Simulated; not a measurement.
# Calculated with an electronic-structure code: LaTlO, relaxation

input.yaml:

```yaml
crystal:
  lattice:
    - [0.0, 3.565822, 0.0]
    - [6.336941, -1.782911, 0.0]
    - [1.758115, 0.0, -5.935296]
  atoms:
    - { symbol: Tl, position: [0.362, 0.724, 0.851] }
    - { symbol: Tl, position: [0.638, 0.276, 0.149] }
    - { symbol: La, position: [0.128, 0.256, 0.654] }
    - { symbol: La, position: [0.872, 0.744, 0.346] }
    - { symbol: O, position: [0.748, 0.496, 0.76] }
    - { symbol: O, position: [0.252, 0.504, 0.24] }
  symmetry: { tolerance: 0.0003 }
kpoints:
  mp_grid: { grid: [5, 5, 3], shift: [0, 0, 0] }
magnetization:
  spin_polarized: false
scf:
  occupations: { method: gaussian, width: 0.0347 }
  lower_state_search: "off"
hamiltonian:
  pseudopotentials: { kind: paw }
  xc: r2scan
basis:
  ecutwfc: 500
  fft_grid_basis: typed
relax:
  max_steps: 80
  cell: { p_target: 20.0 }
output:
  forces: true
  stress: true
  eigenvalues: true
  bader: true
  populations: true
  elf: true
  write_potential: true
  volumetric_format: npy
  dos:
    e_range: [-12, 8]
    de: 0.05
    projected: { site_lists: { La: [La], O: [O], Tl: [Tl] } }
  write_density: true
checkpoint:
  read: saved_state
```

Launch command:

```bash
dft run input.yaml --threads 2 --pin off --max-ram 3584MiB --backend cpu --events-out ev --progress --plain --runs-dir out
```

Origin of the cell: a known structure type with other elements, at an estimated volume, so it need not be a known compound.

The saved state is a converged single point of the same cell.

Excerpt of the output:

```
La: projections on atomic orbitals take those of the free atom [Kr 4d10] 4f0 5s2 5p6 5d1 6s2, of charge +0.00 (hamiltonian.pseudopotentials.projection_atoms); the dataset's partial waves leav […]
Pseudopotentials: kind: paw
Pseudopotential: Tl, paw, valence charge 13, recommended cutoff 500 eV (meta_gga), Tl.paw
Pseudopotential: La, paw, valence charge 11, recommended cutoff 500 eV (meta_gga), La.paw
Pseudopotential: O, paw, valence charge 6, recommended cutoff 500 eV (meta_gga), O.paw
Functional definition: r2SCAN
  exchange = r2scan_x(k0 = k0, k1 = k1, a1 = a1)
  correlation = r2scan_c
Crystal: 6 atoms, lattice volume = 134.116 Å³
Basis set: ecut = 500 eV, 3405 PW (Γ), exchange–correlation on 108×200×192 points (64 copies of the dense FFT grid, shifted against one another)
Bands: 36, of which v1, the nominal top of the filled ones, is band 30 counted from 1 (29 counted from 0)
[… 13 lines left out …]
Initial density: read from a saved state, or passed on in memory by an earlier SCF of this step, an earlier step, the calling program or the single point that the run made first
Functional: x = r2scan, c = r2scan; τ floored in thin density (d = 2e-4 eV/Å³)
SCF iter   1: F=-36585.919694 eV  HF=-36585.917199 eV  Δρ=2.43e-3  dr2=1.48e-2  dr2_τ=1.11e-3
SCF iter   2: F=-36585.923682 eV  HF=-36585.924152 eV  Δρ=1.51e-3  dr2=6.16e-3  dr2_τ=1.02e-4
SCF iter   3: F=-36585.925560 eV  HF=-36585.925494 eV  Δρ=4.67e-4  dr2=7.30e-4  dr2_τ=9.46e-6
SCF iter   4: F=-36585.925763 eV  HF=-36585.925790 eV  Δρ=2.45e-4  dr2=1.12e-4  dr2_τ=6.87e-6
SCF iter   5: F=-36585.925782 eV  HF=-36585.925828 eV  Δρ=2.29e-4  dr2=7.22e-5  dr2_τ=7.80e-6
SCF iter   6: F=-36585.925821 eV  HF=-36585.925822 eV  Δρ=5.71e-5  dr2=7.00e-6  dr2_τ=2.76e-7
SCF iter   7: F=-36585.925824 eV  HF=-36585.925824 eV  Δρ=1.19e-5  dr2=5.80e-7  dr2_τ=5.05e-9
SCF iter   8: F=-36585.925824 eV  HF=-36585.925824 eV  Δρ=3.84e-6  dr2=4.87e-8  dr2_τ=9.07e-10
relax step   1: F+E_penalty+E_count = -36585.925824 eV  Δ(F+E_penalty+E_count) = +0.000e0 eV  max|allowed force component| = 1.992e0 eV/Å  Δτ_max = 0.0000 Å  P = +2.360 GPa  Ω = 134.116 Å³  ( […]
relax step   2: F+E_penalty+E_count = -36586.303318 eV  Δ(F+E_penalty+E_count) = -3.775e-1 eV  max|allowed force component| = 1.953e0 eV/Å  Δτ_max = 0.1612 Å  P = +13.036 GPa  Ω = 118.111 Å³ […]
relax step   3: F+E_penalty+E_count = -36586.498054 eV  Δ(F+E_penalty+E_count) = -1.947e-1 eV  max|allowed force component| = 9.288e-1 eV/Å  Δτ_max = 0.1950 Å  P = +21.246 GPa  Ω = 110.866 Å³ […]
relax step   4: F+E_penalty+E_count = -36587.033595 eV  Δ(F+E_penalty+E_count) = -5.355e-1 eV  max|allowed force component| = 1.400e0 eV/Å  Δτ_max = 0.1625 Å  P = +21.090 GPa  Ω = 112.013 Å³ […]
relax step   5: F+E_penalty+E_count = -36587.956786 eV  Δ(F+E_penalty+E_count) = -9.232e-1 eV  max|allowed force component| = 3.748e-1 eV/Å  Δτ_max = 0.1797 Å  P = +20.507 GPa  Ω = 115.791 Å³ […]
relax step   6: F+E_penalty+E_count = -36588.263493 eV  Δ(F+E_penalty+E_count) = -3.067e-1 eV  max|allowed force component| = 3.983e-1 eV/Å  Δτ_max = 0.1554 Å  P = +19.656 GPa  Ω = 116.878 Å³ […]
relax step   7: F+E_penalty+E_count = -36588.156917 eV  Δ(F+E_penalty+E_count) = +1.066e-1 eV  max|allowed force component| = 4.225e-1 eV/Å  Δτ_max = 0.0921 Å  P = +19.971 GPa  Ω = 115.029 Å³ […]
relax step   8: F+E_penalty+E_count = -36588.035344 eV  Δ(F+E_penalty+E_count) = +1.216e-1 eV  max|allowed force component| = 6.543e-1 eV/Å  Δτ_max = 0.1912 Å  P = +20.814 GPa  Ω = 111.699 Å³ […]
relax step   9: F+E_penalty+E_count = -36588.107678 eV  Δ(F+E_penalty+E_count) = -7.233e-2 eV  max|allowed force component| = 8.819e-1 eV/Å  Δτ_max = 0.1919 Å  P = +23.560 GPa  Ω = 109.384 Å³ […]
relax step  10: F+E_penalty+E_count = -36589.092246 eV  Δ(F+E_penalty+E_count) = -9.846e-1 eV  max|allowed force component| = 5.459e-1 eV/Å  Δτ_max = 0.1951 Å  P = +16.621 GPa  Ω = 114.255 Å³ […]
relax step  11: F+E_penalty+E_count = -36588.570484 eV  Δ(F+E_penalty+E_count) = +5.218e-1 eV  max|allowed force component| = 2.189e0 eV/Å  Δτ_max = 0.1941 Å  P = +27.471 GPa  Ω = 111.386 Å³ […]
relax step  12: F+E_penalty+E_count = -36589.328359 eV  Δ(F+E_penalty+E_count) = -2.361e-1 eV  max|allowed force component| = 5.522e-1 eV/Å  Δτ_max = 0.0944 Å  P = +18.022 GPa  Ω = 113.825 Å³ […]
relax step  13: F+E_penalty+E_count = -36589.442467 eV  Δ(F+E_penalty+E_count) = -1.141e-1 eV  max|allowed force component| = 3.850e-1 eV/Å  Δτ_max = 0.0974 Å  P = +19.650 GPa  Ω = 112.999 Å³ […]
relax step  14: F+E_penalty+E_count = -36589.576462 eV  Δ(F+E_penalty+E_count) = -1.340e-1 eV  max|allowed force component| = 1.873e-1 eV/Å  Δτ_max = 0.0723 Å  P = +20.510 GPa  Ω = 113.082 Å³ […]
relax step  15: F+E_penalty+E_count = -36589.797885 eV  Δ(F+E_penalty+E_count) = -2.214e-1 eV  max|allowed force component| = 1.170e-1 eV/Å  Δτ_max = 0.0485 Å  P = +19.022 GPa  Ω = 114.678 Å³ […]
relax step  16: F+E_penalty+E_count = -36589.694541 eV  Δ(F+E_penalty+E_count) = +1.033e-1 eV  max|allowed force component| = 3.545e-2 eV/Å  Δτ_max = 0.0274 Å  P = +20.171 GPa  Ω = 113.732 Å³ […]
relax step  17: F+E_penalty+E_count = -36589.713396 eV  Δ(F+E_penalty+E_count) = -1.885e-2 eV  max|allowed force component| = 2.094e-2 eV/Å  Δτ_max = 0.0055 Å  P = +20.041 GPa  Ω = 113.877 Å³ […]
relax step  18: F+E_penalty+E_count = -36589.711125 eV  Δ(F+E_penalty+E_count) = +2.271e-3 eV  max|allowed force component| = 2.113e-3 eV/Å  Δτ_max = 0.0012 Å  P = +20.007 GPa  Ω = 113.858 Å³ […]
relax step  19: F+E_penalty+E_count = -36589.711225 eV  Δ(F+E_penalty+E_count) = -9.950e-5 eV  max|allowed force component| = 2.432e-3 eV/Å  Δτ_max = 0.0000 Å  P = +20.052 GPa  Ω = 113.858 Å³  stress off target by 9.24e-2 GPa […]
relax step  20: F+E_penalty+E_count = -36589.722423 eV  Δ(F+E_penalty+E_count) = -1.120e-2 eV  max|allowed force component| = 3.429e-3 eV/Å  Δτ_max = 0.0009 Å  P = +19.963 GPa  Ω = 113.948 Å³ […]
relax step  21: F+E_penalty+E_count = -36589.722440 eV  Δ(F+E_penalty+E_count) = -1.743e-5 eV  max|allowed force component| = 3.424e-3 eV/Å  Δτ_max = 0.0000 Å  P = +19.963 GPa  Ω = 113.948 Å³  stress off target by 4.78e-2 GPa […]
SCF 21 converged in 5 iterations: F = -36589.722440 eV  dr2 = 6.21e-12
basis re-selected at this cell: Δ(F+E_penalty+E_count) = -1.743e-5 eV, ΔP = -0.000 GPa vs the last step (what re-selecting the basis moved, of the pressure what is left beyond the Pulay corre […]
SCF converged after 5 iterations
Free energy (F): -36589.722440 eV
Harris-Foulkes:  -36589.722440 eV  (|F-HF|=5.09e-11)
Internal energy: -36589.721361 eV  (E = F + TS)
E sigma→0 (E₀):  -36589.721900 eV
Entropy (-TS):   -0.001079 eV (-0.180 meV/atom)
Fermi energy:    13.944910 eV
--- Per-component energies (eV) ---
  E_band       = 96.322395
  E_kinetic    = 1428.556461
  E_local      = -2754.850796  (includes V_loc(G=0)·N_el)
  E_nonlocal   = 919.525434
  E_hartree    = 1035.799404
  E_xc         = -857.892594
  E_vxc        = -859.342160  (∫ρ·V_xc dr)
  E_paw        = -31582.424157  (= ΣΔE_a)
  E_vpaw       = -763.543875  (= ΣTr[D̂ρ^β])
  E_aug_tail   = 0.002114  (compensation charges beyond the density's cutoff)
  E_vtau       = 54.376443  (kinetic-family band-sum trace: ∫τ·v_τ [+ j·A + Jᵃ·Aᵃ] dr)
  E_ewald      = -4780.589893
  E_core_change = 2.152665  (= ΣΔE_core)
  E_smearing   = -0.001079  (= −TS)
  Σ components = -36589.722440   (vs F -36589.722440, Δ=0.00e0)
--- Forces (eV/Å), atoms counted from 1 ---
  atom   1  Tl     0.003424     0.000000     0.002863
  atom   2  Tl    -0.003424     0.000000    -0.002863
  atom   3  La     0.000783     0.000000     0.000626
  atom   4  La    -0.000783     0.000000    -0.000626
  atom   5  O      0.001787     0.000000    -0.001576
  atom   6  O     -0.001787     0.000000     0.001576
  max |Σ_I F_I| component: 0.00e0 eV/Å
--- Stress (GPa, compression-positive) ---
       19.967246       0.000000      -0.006961
        0.000000      19.966988      -0.000000
       -0.006961      -0.000000      19.955444
  P = ⅓ Tr σ = 19.9632 GPa (199.632 kbar)
--- Relaxed structure (19 steps of the walk, 18 accepted, 2 SCFs on fresh bases) ---
  F+E_penalty+E_count = -36589.722440 eV   max|allowed force component| = 3.424e-3 eV/Å   (the final SCF, on the basis selected at the relaxed cell)
  cell:  # Å, volume = 113.9477 Å³
    - [-1.386e-16, 3.888406, 1.634e-16]
    - [6.466404, -1.944203, 1.109456]
    - [0.754897, -3.403e-16, -4.402286]
  atoms:
    - { symbol: Tl, position: [0.440168, 0.880337, 0.750015] }
    - { symbol: Tl, position: [0.559832, 0.119663, 0.249985] }
    - { symbol: La, position: [0.169480, 0.338959, 0.750007] }
    - { symbol: La, position: [0.830520, 0.661041, 0.249993] }
    - { symbol: O, position: [0.761514, 0.523028, 0.749936] }
    - { symbol: O, position: [0.238486, 0.476972, 0.250064] }
--- Löwdin populations: 6 sites ---
  site symbol       q [e]
     0     Tl     13.1573
     1     Tl     13.1573
     2     La     10.3077
     3     La     10.3077
     4      O      6.4817
     5      O      6.4817
  spilling = 0.001776 (of n_electrons = 60.000000)
--- Bader charges: 6 sites ---
  site symbol  charge [e]  shift [e]
     0     Tl     -0.4944     0.0000
     1     Tl     -0.4944     0.0000
     2     La      1.8223     0.0002
     3     La      1.8224     0.0002
     4      O     -1.3280     0.0002
     5      O     -1.3280     0.0002
  estimated error of the sums over rays = 3.2e-4 e
```

Before:

Space group C2/m (No. 12); the run's cell has a = 3.566 Å, b = 6.583 Å, c = 6.190 Å, α = 74.13°, β = 90.00°, γ = 105.71°. Shortest distances: O–Tl 2.42 Å, La–O 2.55 Å, Tl–Tl 3.42 Å, O–O 3.48 Å, La–Tl 3.51 Å, La–La 3.57 Å.

The relaxed structure.

Space group Cmcm (No. 63); the run's cell has a = 3.888 Å, b = 6.843 Å, c = 4.467 Å, α = 90.01°, β = 90.00°, γ = 106.51°. Shortest distances: La–O 2.29 Å, Tl–Tl 2.73 Å, O–O 2.98 Å, O–Tl 3.05 Å, La–Tl 3.29 Å.

| Item | Value |
| --- | --- |
| Enthalpy lowered by | 1052.4 meV/atom |
| Volume change | -15.04 % |
| Final pressure | 19.96 GPa |
| Relaxation steps listed | 21 |

Caveats: no spin, though holes on the anions or broken bonds may carry moments; no spin-orbit coupling, though heavy elements are present; the k mesh is coarse if the cell is a metal; the relaxation held the start's symmetry, so the end may be a saddle point.

Time: 2.9 min on 2 threads of Intel(R) Xeon(R) 6975P-C (Granite Rapids), on a shared host, peak memory 0.9 GiB, from a saved density.
